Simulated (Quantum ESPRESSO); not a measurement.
Write the native input for Quantum ESPRESSO 7.5 that does the following.

| Quantity | Value |
| --- | --- |
| Task | relaxation of the atoms |
| Functional | r2SCAN |
| Potentials or basis | SG15 PBE 1.2 |
| Cutoff | 1197 eV |
| Density cutoff | 4789 eV |
| k mesh | 8 × 8 × 1 |
| Occupations | fixed |
| Spin | no spin polarisation |
| Symmetry | off |
| Mixing beta | 0.5 |
| Most SCF iterations | 120 |
| SCF threshold | 1e-08 Ry |
| Most ionic steps | 40 |
| Forc conv thr | 0.0004 Ry/bohr |
| Etot conv thr | 1e-05 Ry |
| Ion dynamics | bfgs |

Slab: Si2HC2, a slab with vacuum.

```
C Si H
1.0
     3.08000    0.00000    0.00000
    -1.54000    2.66736    0.00000
     0.00000    0.00000   23.79000
C Si H
4 4 2
Direct
  0.00000 0.00000 0.31946
  0.33333 0.66667 0.42539
  0.66667 0.33333 0.53132
  0.33333 0.66667 0.63724
  0.33333 0.66667 0.34594
  0.66667 0.33333 0.45187
  0.33333 0.66667 0.55780
  0.00000 0.00000 0.66372
  0.00000 0.00000 0.72678
  0.00000 0.00000 0.27322
```

These files were run (other wordings do the same):

pw.in

```
&CONTROL
  calculation = 'relax'
  prefix = 'pwscf'
  outdir = './tmp'
  pseudo_dir = './pseudo'
  tprnfor = .true.
  disk_io = 'low'
  nstep = 40
  forc_conv_thr = 0.0004
  etot_conv_thr = 1d-05
/
&SYSTEM
  ibrav = 0
  nat = 10
  ntyp = 3
  ecutwfc = 88
  nbnd = 25
  input_dft = 'r2scan'
  occupations = 'fixed'
  nosym = .true.
/
&ELECTRONS
  conv_thr = 1d-08
  electron_maxstep = 120
  mixing_beta = 0.5
/
&IONS
  ion_dynamics = 'bfgs'
/
ATOMIC_SPECIES
C     12.0110 C_ONCV_PBE-1.2.upf
Si    28.0850 Si_ONCV_PBE-1.2.upf
H      1.0080 H_ONCV_PBE-1.2.upf
CELL_PARAMETERS angstrom
   3.0800000000    0.0000000000    0.0000000000
  -1.5400000000    2.6673582437    0.0000000000
   0.0000000000    0.0000000000   23.7900000000
ATOMIC_POSITIONS crystal
C      0.0000000000    0.0000000000    0.3194619588
Si     0.3333333333    0.6666666667    0.3459436738
C      0.3333333333    0.6666666667    0.4253888188
Si     0.6666666667    0.3333333333    0.4518705338
C      0.6666666667    0.3333333333    0.5313156789
Si     0.3333333333    0.6666666667    0.5577973939
C      0.3333333333    0.6666666667    0.6372425389
Si     0.0000000000    0.0000000000    0.6637242539
H      0.0000000000    0.0000000000    0.7267759563
H      0.0000000000    0.0000000000    0.2732240437
K_POINTS automatic
8 8 1 0 0 0
```

Potentials or basis: SG15 PBE 1.2.

Run with:

```bash
$ OMP_NUM_THREADS=1 mpirun -n 4 pw.x -nk 2 -in pw.in > pw.out
```

It gave:

```yaml
Energy_gained_by_relaxing: 1.9 meV/atom
Ionic_steps: 13
Largest_force_after_relaxing: 0.005 eV/Å
Band_gap_on_the_k_mesh: 2.93 eV, indirect (least direct gap 4.21 eV)
```

Caveat: the potentials were made for another functional, which shifts forces and pressure.

Run time: 62 min on 4 MPI ranks on AMD EPYC 7R43 64-Core Processor (Zen 3), with other jobs on the host, peak memory 0.8 GiB a rank.
